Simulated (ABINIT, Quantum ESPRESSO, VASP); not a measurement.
## One calculation of TePd, 3 ways

```
Pd Te
1.0
     4.03477    0.00000    0.00000
    -2.01739    3.49422    0.00000
     0.00000    0.00000    3.93774
Pd Te
1 1
Direct
  0.00000 0.00000 0.00000
  0.66667 0.33333 0.50000
```

Measurements of this composition are mostly on another form, of space group No. 194.

Alike in all runs: task single point; functional PBE; k mesh 8 × 8 × 7; occupations fermi-dirac, width 0.05 eV; no spin polarisation; no spin-orbit coupling. Pressure is positive in compression and, in plane waves, holds the error of the finite cutoff.

| program and potentials | plane-wave cutoff (eV) | notes | pressure (GPa) |
| --- | --- | --- | --- |
| Quantum ESPRESSO, SSSP 1.3 efficiency PBE | 816 | 12 valence electrons an atom on average | -11.00 |
| VASP, PBE PAW files Pd, Te, 520 eV | 520 | 8 valence electrons an atom on average | -11.20 |
| ABINIT, JTH PAW PBE v2.0 | 599 | 12 valence electrons an atom on average | -10.89 |

The pressure spans -11.20 (VASP, PBE PAW files Pd, Te, 520 eV) to -10.89 GPa (ABINIT, JTH PAW PBE v2.0). The cell lies far from this level's equilibrium.

Differences between rows come from potentials, basis sets and numerical settings, since the functional is the same but for its coding. Runs on potential files found faulty are left out.

Wall-clock times with 2 atoms in the input: PBE single point in Quantum ESPRESSO, 42 s on one thread of Arm Neoverse V1. The hosts were shared with other jobs, which can slow a run. The version of Quantum ESPRESSO was 7.5.
